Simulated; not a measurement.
Method: DFT PBE, scalar-relativistic, plane waves, PAW. All cells share a 420 eV cutoff and Γ-centred k meshes spaced at most about 0.3 Å⁻¹ (about 0.25 or finer for metals, 2π included). No spin polarisation in the final relaxations.

All energies are static (0 K, no zero-point motion).

Two forms of NaZrS2 were relaxed alike.

A. Space group P4/mmm (No. 123), tetragonal, a = 4.992 Å, c = 3.700 Å. Na is surrounded by 8 S at 3.11 Å; Zr is surrounded by 4 S at 2.50 Å; around S lie 2 Zr at 2.50 Å and 4 Na at 3.11 Å.

B. Space group P4/mmm (No. 123), tetragonal, a = 4.879 Å, c = 3.227 Å. Na is surrounded by 4 S at 2.44 Å; Zr has 8 S at 2.92 Å and 2 Zr at 3.23 Å; around S lie 2 Na at 2.44 Å and 4 Zr at 2.92 Å.

**Question.** Which arrangement of the elements on these sites is preferred, and by what margin?

**Answer.** A is lower, by 288 meV/atom. The two share one framework of sites and differ in which element sits where. A has space group P4/mmm (No. 123), 23.1 Å³/atom and no gap on its mesh; B has space group P4/mmm (No. 123), 19.2 Å³/atom and no gap. Counting S atoms around Na and Zr (those within 1.25 times the shortest such distance or 1.15 times the sum of covalent radii, 1.27 where that leaves under three), A has Na 8, Zr 4 and B has Na 4, Zr 8. The lower one is the more open, so pressure narrows the difference. Both come from invented guesses.

In P4/mmm at 23.1 Å³/atom, P4/mmm at 19.2 Å³/atom an odd number of electrons in the primitive cell allows no gap without spin; a larger cell or a magnetic state could open one. Cells relaxed within their symmetry can be saddle points.

Timing: of two of the runs behind this (PBE cell relaxation; inputs of 4 atoms), the shorter needed 21 s of wall time and the longer 39 s, on one thread of Intel Xeon 6975P-C (Granite Rapids). Launch command: `dft run input.yaml --threads 1 --pin off --max-ram 2560MiB --backend cpu --events-out ev --progress --plain --runs-dir out`. The hosts were shared, and the program was a development build.
